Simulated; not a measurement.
4 guesses for Hf₃Te₂ and where they end

The calculation used DFT PBE, scalar-relativistic, plane waves, PAW. Settings: cutoff 420 eV, Γ-centred meshes spaced at most about 0.3 Å⁻¹, and about 0.25 Å⁻¹ or finer for metals (2π included), Gaussian smearing. No spin polarisation in the final relaxations.

Each guess was relaxed in cell and atoms at zero pressure, within the symmetry of its start. Temperature and zero-point effects are left out. Coordination counts Te atoms around Hf (those within 1.25 times the shortest such distance or 1.15 times the sum of covalent radii, 1.27 where that leaves under three; a plus sign parts nearer from farther groups; a slash parts the counts of unlike sites).

| guess | made from | start group | V start (Å³/atom) | end group | V end (Å³/atom) | coordination at the end | gap on mesh (eV) | E over the lowest end (meV/atom) |
| --- | --- | --- | --- | --- | --- | --- | --- | --- |
| 1 | Tl2F3 type | Pm-3m | 25.7 | ? | ? | ? | ? | ? |
| 2 | random cell | P6/mmm | 27.1 | P6/mmm | 33.5 | Hf 2/6 | 0 | 858 |
| 3 | random cell | P4/mmm | 24.4 | P4/mmm | 32.4 | Hf 2/4 | 0 | 370 |
| 4 | Mg3Sb2 type | P-3m1 | 30.3 | P-3m1 | 24.2 | Hf 5/6 | 0 | 0 |

Guess 1 as it starts:

```
Hf Te
1.0
     5.04643    0.00000    0.00000
     0.00000    5.04643    0.00000
     0.00000    0.00000    5.04643
Hf Te
3 2
Direct
  0.50000 0.00000 0.00000
  0.00000 0.50000 0.00000
  0.00000 0.00000 0.50000
  0.50000 0.50000 0.50000
  0.00000 0.00000 0.00000
```

Question: Predict the end of this guess and its energy over the lowest end.

Answer: It ends in space group Pm-3m (No. 221), with a = 5.252 Å, 29.0 Å³/atom and no gap. It lies 0.92 eV/atom over the lowest end, above guess 2 and so the highest of the set. Counting Te atoms around Hf, this end has Hf 2+4 and the lowest (guess 4) has Hf 5/6.

Space group Pm-3m (No. 221). a = 5.252 Å, b = 5.252 Å, c = 5.252 Å, α = 90.00°, β = 90.00°, γ = 90.00°
```
atom  site  symmetry       x       y       z
  Hf    3d    4/mm.m  0.5000  0.0000  0.0000
  Te    1b      m-3m  0.5000  0.5000  0.5000
  Te    1a      m-3m  0.0000  0.0000  0.0000
```

The zero of energy is the elements' standard structures at the same level; no fitted shifts are applied.

Question: Is the lowest end bound against the elements?

Answer: Yes: its formation energy is −0.05 eV/atom. A negative formation energy is needed for stability but isn't enough: competing phases decide.

These runs have no spin–orbit coupling, which can matter for Hf and Te. A magnetic state wasn't ruled out in cells without spin, among them P6/mmm. The reference form of Te is held partly by dispersion forces, which this level lacks. Cells relaxed within their symmetry can be saddle points. A lower structure may well exist outside this small set. Some structure types and database cells were kept out of the candidates from the start, so a known form may be missing.

Run times: 4 of the runs behind this (PBE cell relaxation; inputs of 5 atoms) needed 98 s to 5.5 min of wall time each, on one thread of Arm Neoverse V1. Launch command: `dft run input.yaml --threads 1 --pin off --max-ram 2560MiB --backend cpu --events-out ev --progress --plain --runs-dir out`. The hosts were shared, and the program was a development build.
